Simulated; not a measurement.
The elements of this relaxed trial crystal are hidden behind letters.

```
lattice vectors (Å)
   5.3403    0.0000    0.0000
   0.0000    5.3403    0.0000
   0.0000    0.0000    5.3403
fractional positions
X 0.6950 0.3050 0.3050
X 0.3050 0.6950 0.3050
X 0.3050 0.3050 0.6950
X 0.6950 0.6950 0.6950
Z 0.0000 0.0000 0.5000
Z 0.5000 0.0000 0.0000
Z 0.0000 0.5000 0.0000
```

Level of theory: DFT PBE, scalar-relativistic, plane waves, PAW. Cutoff 420 eV, Γ-centred 6×6×6 mesh (7-atom cell), Gaussian smearing of 0.10 eV, no spin polarisation.

```
Space group                              : P-43m (No. 215)
Conventional cell                        : a = 5.340 Å
Volume per atom                          : 21.76 Å³
Density                                  : 4.22 g/cm³
Formation energy                         : +0.01 eV/atom
Gap on the 6×6×6 mesh of the 7-atom cell : 0 eV (a metal)
```

Energies are uncorrected and count from the elements' standard states at the same level.

**Question.** X is a p-block element of period 4 and Z is a p-block element of period 3. Which elements are they?

**Answer.** X = Ge, Z = S, so the formula is Ge4S3. Density times volume gives a mean mass of 4.22 × 21.76/1.6605 = 55.3 u per atom, and this set has 55.2 u. Ge is surrounded by 3 S at 2.53 Å and 3 Ge at 2.95 Å; S is surrounded by 4 Ge at 2.53 Å. Other sets within the hints have nearly the same mass, so mass alone doesn't settle it; this one was computed.

Symmetry constrained the relaxation, so the result can be a saddle point. Another cell of the same search, in Pmm2, lies 84 meV/atom lower, so this cell isn't the stable form at this level.

Timing: 3 of the runs behind this (PBE cell relaxation; inputs of 7 to 14 atoms) took 19 s to 9.6 min of wall time each, on 1 to 4 threads of Intel Xeon Platinum 8259CL (Skylake/Cascade Lake). Launch command of the longest: `dft run input.yaml --threads 4 --pin off --max-ram 10240MiB --backend cpu --events-out ev --progress --plain --runs-dir out`. The hosts were shared with other jobs. The program was a development build.
